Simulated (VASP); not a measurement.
Runs of VASP 6.6.1 on SiS2. It takes space group Im-3m (No. 229, cubic). Conventional cell: a = 8.816 Å, b = 8.816 Å, c = 8.816 Å, α = 90.00°, β = 90.00°, γ = 90.00°. Si (site symmetry 4/mmm) is surrounded by 4 S at 2.20 Å. S (site symmetry -4m2) has 2 Si at 2.20 Å as nearest neighbours. The cell was built by a generator and needn't be a form met in nature.

| task | cell | k mesh | cutoff (eV) | gap on the mesh (eV) | pressure (GPa) | relaxed volume (Å³/atom) |
| --- | --- | --- | --- | --- | --- | --- |
| single point | Im-3m, 38.07 Å³/atom | 4 × 4 × 4 | 520 | none | 0.1 | - |
| single point | Im-3m, 38.5 Å³/atom | 6 × 6 × 6 | 520 | none | (a) | - |
| relaxation of cell and atoms | relaxed | 4 × 4 × 4 | 600 | none | 0.1 | 38.07 |
| single point | Im-3m, 23.39 Å³/atom | 4 × 4 × 4 | 520 | none | 46.9 | - |
| relaxation of cell and atoms | relaxed | 6 × 6 × 6 | 600 | none | 0.0 | 38.44 |

Alike in all rows: level PBE; potentials or basis VASP PAW PBE potentials, release 64 (Si, S); no spin polarisation; smearing gaussian 0.1 eV.

Task: Estimate the missing entries.

Result: (a) -0.1.

Caveats: the volume moved by over 15 % at a fixed basis, so the end points are rough (some runs); the pressure on the cell as given is tens of GPa (some runs).

A gap of «none» marks a metal or a gap under the smearing width.

Wall-clock times with 9 atoms in the input: PBE single point (3 runs), 60 s to 3.4 min each; PBE cell relaxation (2 runs), 5.5 to 8.6 min each. They ran on one MPI rank of Intel Xeon Platinum 8488C (Sapphire Rapids) or Intel Xeon Platinum 8559C (Emerald Rapids). Launch command: `mpirun -np 1 vasp_std > vasp.out`. The times give a sense of scale, and aren't a controlled comparison. The hosts were shared, so the times are rough.
